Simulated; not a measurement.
All numbers below come from DFT PBE, scalar-relativistic, plane waves, PAW. Settings: cutoff 420 eV, Γ-centred meshes spaced at most about 0.3 Å⁻¹, and about 0.25 Å⁻¹ or finer for metals (2π included), Gaussian smearing. No spin polarisation.

These are static total energies at zero pressure.

Question: Order these relaxed structures of Ti2SnTe3 by energy, lowest first, with the energy over the lowest of them.
A. Space group P6/mmm (No. 191), hexagonal, a = 7.366 Å, c = 3.572 Å. Ti is surrounded by 6 Te at 2.78 Å; around Sn lie 2 Sn at 3.57 Å and 12 Te at 4.09 Å; Te has 4 Ti at 2.78 Å, 6 Te at 3.57–3.68 Å and 4 Sn at 4.09 Å.
B. Space group P-4m2 (No. 115), tetragonal, a = 4.190 Å, c = 8.121 Å. Around Ti lie 7 Te at 2.94–3.10 Å and 2 Sn at 2.98 Å; Sn is surrounded by 4 Te at 2.96 Å, 4 Ti at 2.98 Å and 4 Te at 3.70 Å; Te on a site of symmetry 2mm is surrounded by 5 Ti at 2.94–3.10 Å; Te on a site of symmetry -4m2 is surrounded by 4 Sn at 2.96 Å and 4 Ti at 2.98 Å.

Answer: B (0 meV/atom), A (210 meV/atom). Counting Te atoms around Sn and Ti (those within 1.25 times the shortest such distance or 1.15 times the sum of covalent radii, 1.27 where that leaves under three; a plus sign parts nearer from farther groups; the shortest distance is added where it exceeds 1.18 times the sum of covalent radii): B has Ti 7, Sn 4+4; A has Ti 6, Sn 12 from 4.1 Å. Both come from invented guesses. The lowest form computed isn't among them: it has space group I4/mmm (No. 139), 30.5 Å³/atom and lies 7 meV/atom below the best shown.

These runs have no spin–orbit coupling, which can matter for Te. Cells relaxed within their symmetry can be saddle points. Some types were kept out of the candidates beforehand, so the set may lack a known form.
